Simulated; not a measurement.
A relaxation of cell and atoms of In4AsN3 as one 8-atom ordering (Pmm2) on the zincblende lattice with a plane-wave code, at the level PBE. The start is a rough guess from atomic radii.

```yaml
crystal:
  lattice:
    - [3.5206516073, 0.0, 0.0]
    - [0.0, 7.0413032146, 0.0]
    - [0.0, 0.0, 4.9789532514]
  atoms:
    - { symbol: "N", position: [0.0, 0.25, 0.0] }
    - { symbol: In, position: [0.5, 0.25, 0.75] }
    - { symbol: "N", position: [0.5, 0.0, 0.5] }
    - { symbol: In, position: [0.0, 0.0, 0.25] }
    - { symbol: "N", position: [0.0, 0.75, 0.0] }
    - { symbol: In, position: [0.5, 0.75, 0.75] }
    - { symbol: As, position: [0.5, 0.5, 0.5] }
    - { symbol: In, position: [0.0, 0.5, 0.25] }
kpoints:
  mp_grid: { grid: [6, 4, 6] }
hamiltonian:
  xc: pbe
scf:
  occupations: { method: fermi_dirac, width: 0.02 }
relax:
  f_tol: 0.005
  cell: {}
output:
  write_density: true
  write_potential: true
  elf: true
  volumetric_format: npy
```

The trajectory has 12 recorded frames, each with positions in Å and forces in eV/Å. Some frames, the last among them, repeat a geometry solved again on a basis re-selected at its cell; pressure is positive in compression.

Step 1: energy 0.0 meV/atom from step 1, largest force component 8.588 eV/Å, pressure +38.12 GPa
```xyz
8
Lattice="3.5207 0.0000 0.0000 0.0000 7.0413 0.0000 0.0000 0.0000 4.9790" Properties=species:S:1:pos:R:3:forces:R:3 pbc="T T T"
N     0.0000    1.7603    0.0000    0.0000   -0.3362    0.0085
In    1.7603    1.7603    3.7342    0.0000   -6.1956    4.2529
N     1.7603    0.0000    2.4895    0.0000    0.0000    0.1799
In    0.0000    0.0000    1.2447    0.0000    0.0000   -0.0025
N     0.0000    5.2810    0.0000    0.0000    0.3362    0.0085
In    1.7603    5.2810    3.7342    0.0000    6.1956    4.2529
As    1.7603    3.5207    2.4895    0.0000    0.0000   -0.1119
In    0.0000    3.5207    1.2447    0.0000    0.0000   -8.5882
```

Step 2: energy -556.8 meV/atom from step 1, largest force component 2.695 eV/Å, pressure +13.45 GPa
```xyz
8
Lattice="3.6455 0.0000 0.0000 0.0000 7.2667 0.0000 0.0000 0.0000 5.1357" Properties=species:S:1:pos:R:3:forces:R:3 pbc="T T T"
N     0.0000    1.7709   -0.0014    0.0000   -0.6335    0.0155
In    1.8227    1.6749    3.9460    0.0000   -1.6250    0.7557
N     1.8227    0.0000    2.5603    0.0000    0.0000   -0.0443
In    0.0000    0.0000    1.2961    0.0000    0.0000    0.5886
N     0.0000    5.4958   -0.0014    0.0000    0.6335    0.0155
In    1.8227    5.5918    3.9460    0.0000    1.6250    0.7557
As    1.8227    3.6334    2.5786    0.0000    0.0000    0.6083
In    0.0000    3.6334    1.0828    0.0000    0.0000   -2.6951
```

Step 3: energy -668.4 meV/atom from step 1, largest force component 1.086 eV/Å, pressure +3.24 GPa
```xyz
8
Lattice="3.6619 0.0000 0.0000 0.0000 7.4910 0.0000 0.0000 0.0000 5.2996" Properties=species:S:1:pos:R:3:forces:R:3 pbc="T T T"
N     0.0000    1.7416    0.0160    0.0000   -0.0803   -0.0129
In    1.8310    1.6808    4.0674    0.0000   -0.7364    0.5183
N     1.8310    0.0000    2.6779    0.0000    0.0000   -0.0818
In    0.0000    0.0000    1.4233    0.0000    0.0000   -0.0404
N     0.0000    5.7493    0.0160    0.0000    0.0803   -0.0129
In    1.8310    5.8101    4.0674    0.0000    0.7364    0.5183
As    1.8310    3.7455    2.6606    0.0000    0.0000    0.1972
In    0.0000    3.7455    0.9699    0.0000    0.0000   -1.0857
```

Step 4: energy -683.4 meV/atom from step 1, largest force component 0.360 eV/Å, pressure -1.18 GPa
```xyz
8
Lattice="3.7236 0.0000 0.0000 0.0000 7.6086 0.0000 0.0000 0.0000 5.3202" Properties=species:S:1:pos:R:3:forces:R:3 pbc="T T T"
N     0.0000    1.7168    0.0332    0.0000    0.0199   -0.1536
In    1.8618    1.6065    4.1376    0.0000    0.3286   -0.1033
N     1.8618    0.0000    2.6646    0.0000    0.0000    0.0879
In    0.0000    0.0000    1.4567    0.0000    0.0000    0.0576
N     0.0000    5.8918    0.0332    0.0000   -0.0199   -0.1536
In    1.8618    6.0021    4.1376    0.0000   -0.3286   -0.1033
As    1.8618    3.8043    2.6887    0.0000    0.0000    0.0078
In    0.0000    3.8043    0.8092    0.0000    0.0000    0.3603
```

Q: Estimate where the relaxation ends.

A:
Step 5: energy -688.0 meV/atom from step 1, largest force component 0.014 eV/Å, pressure -0.02 GPa
```xyz
8
Lattice="3.6987 0.0000 0.0000 0.0000 7.5971 0.0000 0.0000 0.0000 5.3058" Properties=species:S:1:pos:R:3:forces:R:3 pbc="T T T"
N     0.0000    1.7309    0.0208    0.0000   -0.0060   -0.0070
In    1.8493    1.6381    4.1099    0.0000   -0.0101    0.0079
N     1.8493    0.0000    2.6714    0.0000    0.0000   -0.0103
In    0.0000    0.0000    1.4429    0.0000    0.0000    0.0144
N     0.0000    5.8662    0.0208    0.0000    0.0060   -0.0070
In    1.8493    5.9590    4.1099    0.0000    0.0101    0.0079
As    1.8493    3.7985    2.6837    0.0000    0.0000   -0.0144
In    0.0000    3.7985    0.8579    0.0000    0.0000    0.0086
```

Step 6: energy -688.0 meV/atom from step 1, largest force component 0.002 eV/Å, pressure -0.01 GPa
```xyz
8
Lattice="3.6966 0.0000 0.0000 0.0000 7.5944 0.0000 0.0000 0.0000 5.3106" Properties=species:S:1:pos:R:3:forces:R:3 pbc="T T T"
N     0.0000    1.7293    0.0204    0.0000    0.0000    0.0011
In    1.8483    1.6368    4.1141    0.0000   -0.0024    0.0003
N     1.8483    0.0000    2.6734    0.0000    0.0000   -0.0010
In    0.0000    0.0000    1.4457    0.0000    0.0000   -0.0009
N     0.0000    5.8651    0.0204    0.0000    0.0000    0.0011
In    1.8483    5.9576    4.1141    0.0000    0.0024    0.0003
As    1.8483    3.7972    2.6851    0.0000    0.0000   -0.0009
In    0.0000    3.7972    0.8587    0.0000    0.0000    0.0000
```

Step 7: energy -688.0 meV/atom from step 1, largest force component 0.003 eV/Å, pressure -0.01 GPa
```xyz
8
Lattice="3.6941 0.0000 0.0000 0.0000 7.5955 0.0000 0.0000 0.0000 5.3130" Properties=species:S:1:pos:R:3:forces:R:3 pbc="T T T"
N     0.0000    1.7295    0.0207    0.0000   -0.0003    0.0011
In    1.8471    1.6365    4.1157    0.0000    0.0016   -0.0017
N     1.8471    0.0000    2.6744    0.0000    0.0000    0.0028
In    0.0000    0.0000    1.4458    0.0000    0.0000   -0.0006
N     0.0000    5.8659    0.0207    0.0000    0.0003    0.0011
In    1.8471    5.9590    4.1157    0.0000   -0.0016   -0.0017
As    1.8471    3.7977    2.6869    0.0000    0.0000    0.0014
In    0.0000    3.7977    0.8590    0.0000    0.0000   -0.0024
```

Step 8: energy -699.4 meV/atom from step 1, largest force component 0.004 eV/Å, pressure +0.64 GPa
```xyz
8
Lattice="3.6941 0.0000 0.0000 0.0000 7.5955 0.0000 0.0000 0.0000 5.3130" Properties=species:S:1:pos:R:3:forces:R:3 pbc="T T T"
N     0.0000    1.7295    0.0207    0.0000    0.0032    0.0021
In    1.8471    1.6365    4.1157    0.0000    0.0026   -0.0006
N     1.8471    0.0000    2.6744    0.0000    0.0000    0.0019
In    0.0000    0.0000    1.4458    0.0000    0.0000   -0.0021
N     0.0000    5.8659    0.0207    0.0000   -0.0032    0.0021
In    1.8471    5.9590    4.1157    0.0000   -0.0026   -0.0006
As    1.8471    3.7977    2.6869    0.0000    0.0000    0.0013
In    0.0000    3.7977    0.8590    0.0000    0.0000   -0.0041
```

Step 9: energy -699.3 meV/atom from step 1, largest force component 0.019 eV/Å, pressure -0.19 GPa
```xyz
8
Lattice="3.6967 0.0000 0.0000 0.0000 7.6170 0.0000 0.0000 0.0000 5.3410" Properties=species:S:1:pos:R:3:forces:R:3 pbc="T T T"
N     0.0000    1.7371    0.0204    0.0000   -0.0130    0.0073
In    1.8484    1.6421    4.1358    0.0000   -0.0185    0.0077
N     1.8484    0.0000    2.6911    0.0000    0.0000    0.0059
In    0.0000    0.0000    1.4519    0.0000    0.0000   -0.0144
N     0.0000    5.8798    0.0204    0.0000    0.0130    0.0073
In    1.8484    5.9749    4.1358    0.0000    0.0185    0.0077
As    1.8484    3.8085    2.7026    0.0000    0.0000   -0.0146
In    0.0000    3.8085    0.8651    0.0000    0.0000   -0.0068
```

Step 10: energy -699.4 meV/atom from step 1, largest force component 0.007 eV/Å, pressure 0.00 GPa
```xyz
8
Lattice="3.6954 0.0000 0.0000 0.0000 7.6179 0.0000 0.0000 0.0000 5.3311" Properties=species:S:1:pos:R:3:forces:R:3 pbc="T T T"
N     0.0000    1.7354    0.0217    0.0000    0.0032   -0.0037
In    1.8477    1.6409    4.1285    0.0000    0.0009    0.0044
N     1.8477    0.0000    2.6862    0.0000    0.0000   -0.0024
In    0.0000    0.0000    1.4494    0.0000    0.0000   -0.0022
N     0.0000    5.8826    0.0217    0.0000   -0.0032   -0.0037
In    1.8477    5.9770    4.1285    0.0000   -0.0009    0.0044
As    1.8477    3.8090    2.6966    0.0000    0.0000    0.0071
In    0.0000    3.8090    0.8607    0.0000    0.0000   -0.0039
```

Step 11: energy -699.4 meV/atom from step 1, largest force component 0.003 eV/Å, pressure 0.00 GPa
```xyz
8
Lattice="3.6951 0.0000 0.0000 0.0000 7.6160 0.0000 0.0000 0.0000 5.3329" Properties=species:S:1:pos:R:3:forces:R:3 pbc="T T T"
N     0.0000    1.7353    0.0213    0.0000   -0.0003    0.0002
In    1.8475    1.6405    4.1304    0.0000   -0.0017   -0.0025
N     1.8475    0.0000    2.6868    0.0000    0.0000    0.0004
In    0.0000    0.0000    1.4494    0.0000    0.0000    0.0031
N     0.0000    5.8808    0.0213    0.0000    0.0003    0.0002
In    1.8475    5.9755    4.1304    0.0000    0.0017   -0.0025
As    1.8475    3.8080    2.6980    0.0000    0.0000    0.0012
In    0.0000    3.8080    0.8612    0.0000    0.0000    0.0000
```

Step 12: energy -699.6 meV/atom from step 1, largest force component 0.003 eV/Å, pressure 0.00 GPa
```xyz
8
Lattice="3.6951 0.0000 0.0000 0.0000 7.6160 0.0000 0.0000 0.0000 5.3329" Properties=species:S:1:pos:R:3:forces:R:3 pbc="T T T"
N     0.0000    1.7353    0.0213    0.0000   -0.0003    0.0002
In    1.8475    1.6405    4.1304    0.0000   -0.0017   -0.0024
N     1.8475    0.0000    2.6868    0.0000    0.0000    0.0004
In    0.0000    0.0000    1.4494    0.0000    0.0000    0.0031
N     0.0000    5.8808    0.0213    0.0000    0.0003    0.0002
In    1.8475    5.9755    4.1304    0.0000    0.0017   -0.0024
As    1.8475    3.8080    2.6980    0.0000    0.0000    0.0012
In    0.0000    3.8080    0.8612    0.0000    0.0000   -0.0001
```

The walk took 10 steps, besides SCFs solved again on a fresh basis, and changed the volume by +21.6 %. The last SCF, on a fresh basis, lies 700 meV an atom below the first. Final cell: space group Pmm2 (No. 25), orthorhombic; conventional cell a = 3.695 Å, b = 7.616 Å, c = 5.333 Å, 18.76 Å³ an atom. N has 4 In at 2.22–2.25 Å; In has 3 N at 2.19–2.22 Å and 1 As at 2.60 Å; N has 4 In at 2.19–2.22 Å; In has 4 N at 2.22–2.25 Å; As has 4 In at 2.60–2.61 Å; In has 2 N at 2.24 Å and 2 As at 2.61 Å.

Command: `dft run input.yaml --threads 4 --pin off --max-ram 6451MiB --backend cpu --events-out ev --progress --plain --runs-dir out`.

Q: What wall time did it need on 4 threads of Intel(R) Xeon(R) Processor @ 2.50GHz (Skylake/Cascade Lake) (shared host), and what peak of host memory did it reach?

A: About 3.2 min, with a peak of 0.69 GiB.

These are computed values for a spin-unpolarised cell that may be hypothetical; none is a measurement.
